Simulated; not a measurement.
# Si started midway between two neighbours in spinel ZnAl2O4, 57 atoms, charge +1

All numbers below come from DFT, PBEsol, PAW, plane waves.

Command:

```sh
dft run in.yaml --threads 8 --pin off --max-ram 13300MiB --runs-dir r --events-out ev --progress --plain
```

The input less its lattice and atoms (starting moments on atoms near the defect: 1 μB in all):

```yaml
crystal:
  symmetry: { detect: false }
kpoints:
  mp_grid: { grid: [1, 1, 1], shift: [0.25, 0.25, 0.25] }
hamiltonian:
  xc: pbesol
total_charge: 1
magnetization:
  spin_polarized: true
scf:
  occupations: { method: fermi_dirac, width: 0.01 }
relax:
  f_tol: 0.03
  max_steps: 80
  escape_saddle: false
  adjacent_minimum: "off"
output:
  forces: true
  eigenvalues: true
  populations: true
  charged_corrections: { epsilon: 8.5 }
```

Start:

```xyz
57
Lattice="8.0908 0.0000 0.0000 0.0000 8.0908 0.0000 0.0000 0.0000 8.0908" Properties=species:S:1:pos:R:3 pbc="T T T"
Zn    7.0922    2.9948    3.0420
Zn    3.0051    7.0243    3.0597
Zn    3.0074    3.0016    7.0672
Zn    1.0023    1.0090    1.0228
Zn    7.0803    7.0896    7.0900
Zn    5.0520    5.0898    0.9828
Zn    5.0535    0.9901    5.0701
Zn    1.0139    5.0450    5.0547
Al    4.0427    8.0685    8.0864
Al    6.0844    2.0275    8.0802
Al    6.0929    8.0841    1.9925
Al    8.0698    4.0409    0.0033
Al    2.0066    6.0817    0.0112
Al    8.0755    0.0193    4.0488
Al    4.1052    4.0858    4.8874
Al    2.0413    1.9883    4.0368
Al    2.0402    4.0544    2.0713
Al    4.0463    1.9991    2.0509
Al    6.0362    6.0733    4.0482
Al    1.9982    0.0243    6.0746
Al    6.0422    4.0693    6.0937
Al    0.0155    6.0802    1.9825
Al    0.0425    1.9937    6.0419
Al    4.0784    6.0810    6.1069
O     4.1184    0.1054    1.9206
O     5.9410    1.8888    1.9015
O     4.1351    1.8941    0.0835
O     5.9245    0.0976    0.1117
O     0.1167    4.1821    1.9121
O     1.9249    5.9550    1.9054
O     0.1282    5.9401    0.1172
O     1.9019    4.1406    0.1377
O     0.1180    0.1043    5.9598
O     1.8933    1.9010    5.9821
O     0.1287    1.9120    4.2056
O     1.9238    0.1129    4.1327
O     2.1405    2.1276    2.1595
O     3.8955    3.8796    1.2315
O     3.9224    2.1327    3.9198
O     2.1249    3.9241    3.9097
O     4.1957    4.1501    5.9401
O     5.9381    5.9248    5.9344
O     4.1214    5.9663    4.1775
O     5.9621    4.1645    4.1729
O     6.1625    6.1640    2.1417
O     7.9839    7.9886    2.1299
O     7.9939    6.1959    3.9087
O     6.1883    7.9197    3.9179
O     6.1789    2.1354    6.1822
O     7.9773    3.9572    6.1643
O     7.9809    2.1384    8.0319
O     6.1696    3.9075    7.9799
O     2.1200    6.2295    6.1918
O     3.9106    8.0062    6.1927
O     3.9316    6.1768    7.9529
O     2.1217    7.9814    7.9643
Si    3.9656    3.9902    3.0943
```

Steps:

```json
{"step": "start", "energy less the first (eV)": "0.000", "largest force component (eV/Å)": "128.909"}
{"step": "1", "energy less the first (eV)": "-20.383", "largest force component (eV/Å)": "23.139"}
{"step": "2", "energy less the first (eV)": "-25.938", "largest force component (eV/Å)": "10.456"}
{"step": "3", "energy less the first (eV)": "-28.286", "largest force component (eV/Å)": "5.637"}
{"step": "4", "energy less the first (eV)": "-29.893", "largest force component (eV/Å)": "3.373"}
{"step": "5", "energy less the first (eV)": "-30.912", "largest force component (eV/Å)": "1.950"}
{"step": "6", "energy less the first (eV)": "-31.774", "largest force component (eV/Å)": "1.145"}
{"step": "7", "energy less the first (eV)": "-32.530", "largest force component (eV/Å)": "0.848"}
{"step": "8", "energy less the first (eV)": "-33.008", "largest force component (eV/Å)": "0.642"}
{"step": "9", "energy less the first (eV)": "-33.161", "largest force component (eV/Å)": "0.493"}
{"step": "10", "energy less the first (eV)": "-33.256", "largest force component (eV/Å)": "0.344"}
{"step": "11", "energy less the first (eV)": "-33.286", "largest force component (eV/Å)": "0.223"}
{"step": "12", "energy less the first (eV)": "-33.292", "largest force component (eV/Å)": "0.085"}
{"step": "13", "energy less the first (eV)": "-33.294", "largest force component (eV/Å)": "0.032"}
{"step": "14", "energy less the first (eV)": "-33.294", "largest force component (eV/Å)": "0.022"}
```

A structure on the way, about -32.53 eV from the start:

```xyz
57
Lattice="8.0908 0.0000 0.0000 0.0000 8.0908 0.0000 0.0000 0.0000 8.0908" Properties=species:S:1:pos:R:3 pbc="T T T"
Zn    6.9776    2.9897    3.1025
Zn    3.0167    7.0354    3.0731
Zn    2.9819    2.9545    7.2139
Zn    0.9804    0.9593    1.0061
Zn    7.1348    7.1332    7.0955
Zn    5.4206    5.3741    0.6147
Zn    5.0549    1.0068    5.0731
Zn    1.0239    5.0581    5.0718
Al    4.0268    8.0545    0.0059
Al    6.0575    1.9607    8.0895
Al    6.0623    0.0034    2.0667
Al    8.0785    4.0068    8.0808
Al    1.9608    6.0572    0.0009
Al    0.0035    8.0853    4.0585
Al    4.0609    3.9106    4.4581
Al    2.0124    1.9955    4.0423
Al    1.7536    3.9596    1.9831
Al    4.0131    1.9063    1.9684
Al    6.1023    6.0784    4.1604
Al    2.0258    8.0850    6.0711
Al    6.1712    4.0432    6.1408
Al    8.0655    6.0748    2.0571
Al    0.0081    2.0106    6.0700
Al    4.0543    6.1380    6.1510
O     4.1381    0.0712    1.9443
O     5.9162    1.8914    1.9188
O     4.1589    1.7372    0.0576
O     5.9652    0.0464    0.1657
O     8.0791    4.1306    1.9413
O     1.8242    5.9128    1.9156
O     0.0542    5.9392    0.1441
O     1.7986    4.1453    0.1200
O     0.1298    0.1126    5.9522
O     1.9208    1.9077    5.9500
O     0.1080    1.9012    4.1532
O     1.9102    0.0965    4.1529
O     2.1201    2.1288    2.1296
O     3.9587    3.7053    1.2872
O     3.9215    2.1102    3.9320
O     2.1399    3.9138    3.9316
O     4.1884    4.1406    6.2144
O     5.9760    5.9651    6.0700
O     4.1817    5.9867    4.3473
O     5.9995    4.1634    4.3173
O     6.2007    6.1813    2.2048
O     7.9604    7.9706    2.1611
O     7.9809    6.1757    3.9657
O     6.1787    7.9693    3.9685
O     6.1927    2.1202    6.1909
O     8.0224    3.9085    6.1931
O     7.9711    2.0916    7.9832
O     6.2599    3.8907    7.9725
O     2.1303    6.1683    6.2024
O     3.9239    7.9813    6.1901
O     3.8978    6.2188    7.9819
O     2.1039    7.9510    7.9863
Si    4.0962    4.8865    2.3726
```

End:

```
Zn Al O Si
1.0
     8.09081    0.00000    0.00000
     0.00000    8.09081    0.00000
     0.00000    0.00000    8.09081
Zn Al O Si
8 16 32 1
Direct
  0.86588 0.37067 0.38189
  0.37212 0.87030 0.38198
  0.37322 0.37097 0.88996
  0.11835 0.11769 0.12600
  0.88875 0.88611 0.87185
  0.70366 0.70400 0.04479
  0.62093 0.12403 0.62845
  0.12632 0.61735 0.62866
  0.49312 0.99429 0.00178
  0.74620 0.24178 0.00283
  0.75072 0.99970 0.26094
  0.99382 0.49270 0.00204
  0.24094 0.74494 0.99989
  0.00238 0.00128 0.50324
  0.49918 0.49413 0.52845
  0.24848 0.24712 0.50349
  0.23091 0.48150 0.24574
  0.49166 0.23440 0.24705
  0.75550 0.75201 0.51895
  0.25069 0.00064 0.75267
  0.75115 0.49307 0.75731
  0.00386 0.74682 0.26256
  0.00043 0.25047 0.75218
  0.49290 0.75268 0.75579
  0.51229 0.00553 0.24068
  0.73067 0.23175 0.23839
  0.51489 0.21694 0.00813
  0.73582 0.99773 0.02264
  0.00496 0.50880 0.24125
  0.23556 0.72564 0.23814
  0.00194 0.73417 0.02274
  0.21775 0.51150 0.00848
  0.01763 0.01755 0.73660
  0.23724 0.23711 0.73864
  0.01277 0.23663 0.51730
  0.23739 0.01252 0.51752
  0.25410 0.25071 0.27033
  0.45457 0.44879 0.17961
  0.48700 0.26626 0.48239
  0.26712 0.48362 0.48270
  0.51251 0.51271 0.75083
  0.73693 0.73401 0.75625
  0.51862 0.74888 0.53455
  0.74057 0.51511 0.52998
  0.77424 0.76415 0.27821
  0.98679 0.98316 0.27127
  0.98920 0.76348 0.49728
  0.76588 0.98592 0.49541
  0.76228 0.25870 0.76829
  0.98444 0.48264 0.76701
  0.98071 0.25712 0.98902
  0.76340 0.48059 0.98939
  0.25747 0.76248 0.76628
  0.48268 0.98688 0.76700
  0.47773 0.76467 0.98175
  0.25712 0.98028 0.98909
  0.53893 0.61097 0.26134
```

Self-consistency was reached.

Time: 2.6 min of wall time on 8 threads of a Platinum 8488C processor, on a host shared with other runs; peak host memory 1.7 GiB.

(1) How much energy did the relaxation gain, and which atom moved most?

The moment started at 1 μB and ended at 1.0 μB; no other spin state is shown. The one k point has no symmetry partners, which can distort the end along one axis.

Results:

(1) 33.29 eV in 14 steps, from a start with small random displacements (neighbours that lie too close to an added atom are first pushed off); atom 57 (Si) moved 1.42 Å, the median atom 0.09 Å (drift of the whole cell removed).

Hardware used: 8 threads of Intel Xeon Platinum 8488C. The machine was shared, and the program was a development build.
